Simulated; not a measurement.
Computed with an electronic-structure code, DFT PBE, scalar-relativistic, plane waves, PAW. All cells share a 420 eV cutoff and Γ-centred k meshes spaced at most about 0.3 Å⁻¹ (2π included). No spin polarisation.

Temperature and zero-point effects are left out.

Compare these two cells of GeN, each relaxed at this level.

A.

```yaml
crystal:
  lattice:
    - [3.09082, 0.00000, 0.00000]
    - [-1.54541, 2.67673, 0.00000]
    - [0.00000, 0.00000, 7.85902]
  atoms:
    - { symbol: Ge, position: [0.00000, 0.00000, 0.83822] }
    - { symbol: Ge, position: [0.00000, 0.00000, 0.16178] }
    - { symbol: N, position: [0.66667, 0.33333, 0.75621] }
    - { symbol: N, position: [0.33333, 0.66667, 0.24379] }
```

B.

```yaml
crystal:
  lattice:
    - [5.05388, 0.00000, 0.00000]
    - [0.00000, 7.79540, 0.00000]
    - [0.00000, 0.00000, 3.09764]
  atoms:
    - { symbol: Ge, position: [0.95013, 0.84300, 0.00000] }
    - { symbol: Ge, position: [0.45013, 0.65700, 0.50000] }
    - { symbol: Ge, position: [0.54987, 0.34300, 0.50000] }
    - { symbol: Ge, position: [0.04987, 0.15700, 0.00000] }
    - { symbol: N, position: [0.26540, 0.71393, 0.00000] }
    - { symbol: N, position: [0.76540, 0.78607, 0.50000] }
    - { symbol: N, position: [0.23460, 0.21393, 0.50000] }
    - { symbol: N, position: [0.73460, 0.28607, 0.00000] }
```

Question: Which is lower in energy, and by how much?

Answer: B is lower, by 105 meV/atom. A has space group P-3m1 (No. 164), 16.3 Å³/atom and a gap of 0.89 eV on its mesh; B has space group Pnnm (No. 58), 15.3 Å³/atom and a gap of 0.54 eV. Counting N atoms around Ge (those within 1.25 times the shortest such distance or 1.15 times the sum of covalent radii), A and B both have Ge 3. A and B both hold Ge–Ge pairs. Even the lower one lies +0.08 eV/atom against the reference forms of the elements (uncorrected), a margin that errors in the energy of the gaseous reference can exceed. Both come from invented guesses.

No dispersion correction is applied, so the spacing and binding between layers, chains or molecules are poorly described (P-3m1), and this can change margins and order among such cells. Kohn–Sham gaps at this level usually fall short of measured ones. Cells relaxed within their symmetry can be saddle points.
